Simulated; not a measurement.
The calculation used DFT PBE, scalar-relativistic, plane waves, PAW. All cells share a 420 eV cutoff and Γ-centred k meshes spaced at most about 0.3 Å⁻¹ (about 0.25 or finer for metals, 2π included). No spin polarisation.

All energies are static (0 K, no zero-point motion).

**Question.** Which of these relaxed structures of Mg2Cd3S2 is the lowest in energy?
A.

```
Mg Cd S
1.0
     4.21276    0.00000    0.00000
    -2.10638    3.64836    0.00000
     0.00000    0.00000   12.43230
Mg Cd S
2 3 2
Direct
  0.66667 0.33333 0.40658
  0.33333 0.66667 0.59342
  0.66667 0.33333 0.86997
  0.33333 0.66667 0.13003
  0.00000 0.00000 0.00000
  0.33333 0.66667 0.38286
  0.66667 0.33333 0.61714
```

B.

```
Mg Cd S
1.0
     3.64902    0.00000    0.00000
    -1.82451    3.16014    0.00000
     0.00000    0.00000   13.15272
Mg Cd S
2 3 2
Direct
  0.33333 0.66667 0.11131
  0.00000 0.00000 0.34373
  0.33333 0.66667 0.86318
  0.33333 0.66667 0.52090
  0.66667 0.33333 0.69412
  0.66667 0.33333 0.23665
  0.00000 0.00000 0.00411
```

**Answer.** B. The other, A, lies 24 meV/atom higher. Forms: B P3m1; A P-3m1. Counting Cd or Mg atoms around S (for each partner element, those within 1.25 times its shortest distance or 1.15 times the sum of covalent radii, where it is the nearest in units of that sum or under 1.3; a plus sign parts groups by distance over the sum of covalent radii): B has S 6; A has S 4+1. Both come from invented guesses. The lowest form computed isn't among them: it has space group I4/mmm (No. 139), 25.3 Å³/atom and lies 16 meV/atom below the best shown.

For metals, differences of a few meV/atom aren't resolved. Cells relaxed within their symmetry can be saddle points. Some types were kept out of the candidates beforehand, so the set may lack a known form.
